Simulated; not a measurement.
Method: DFT PBE, scalar-relativistic, plane waves, PAW. Settings: cutoff 420 eV, Γ-centred meshes spaced at most about 0.3 Å⁻¹, and about 0.25 Å⁻¹ or finer for metals (2π included), Gaussian smearing. No spin polarisation.

All energies are static (0 K, no zero-point motion).

Two relaxed structures of Y₃SiO:

A.

```
CELL_PARAMETERS angstrom
4.66093 0.00000 0.00000
0.00000 4.66093 0.00000
0.00000 0.00000 4.66093
ATOMIC_POSITIONS crystal
Y 0.50000 0.00000 0.00000
Y 0.00000 0.50000 0.00000
Y 0.00000 0.00000 0.50000
Si 0.50000 0.50000 0.50000
O 0.00000 0.00000 0.00000
```

B.

```
CELL_PARAMETERS angstrom
11.45344 0.00000 0.00000
0.00000 2.04546 5.71210
0.00000 -2.04546 5.71210
ATOMIC_POSITIONS crystal
Y 0.34210 0.66380 0.66380
Y 0.65790 0.66380 0.66380
Y 0.00000 0.08673 0.08673
Y 0.50000 0.96509 0.96509
Y 0.15791 0.37032 0.37032
Y 0.84209 0.37032 0.37032
Si 0.24644 0.02244 0.02244
Si 0.75356 0.02244 0.02244
O 0.00000 0.27119 0.27119
O 0.50000 0.55854 0.55854
```

Question: Which is lower in energy, and by how much?

Answer: A is lower, by 39 meV/atom. A has the antiperovskite type, space group Pm-3m (No. 221), 20.3 Å³/atom and no gap on its mesh; B has space group Amm2 (No. 38), 26.8 Å³/atom and no gap. Counting Si or Y atoms around O (for each partner element, those within 1.25 times its shortest distance or 1.15 times the sum of covalent radii, where it is the nearest in units of that sum or under 1.3; a slash parts the counts of unlike sites), A has O 6 and B has O 3/4. The denser one is the lower, and pressure would at first widen the difference. In A, Y is surrounded by 2 O at 2.33 Å, 4 Si at 3.30 Å and 8 Y at 3.30 Å; Si is surrounded by 12 Y at 3.30 Å; around O lie 6 Y at 2.33 Å. In B, Y on a site of symmetry m has 1 O at 2.17 Å and 2 Si at 2.83 Å; Si is surrounded by 6 Y at 2.83–2.98 Å; around O on its first site lie 3 Y at 2.11–2.13 Å; 4 more sites not described. Origin: A, invented; B, invented, then shaken at random and relaxed again. Shaken at random and relaxed again, A came back.

A magnetic state wasn't ruled out in cells without spin, among them Pm-3m. Cells without such a test can be saddle points.
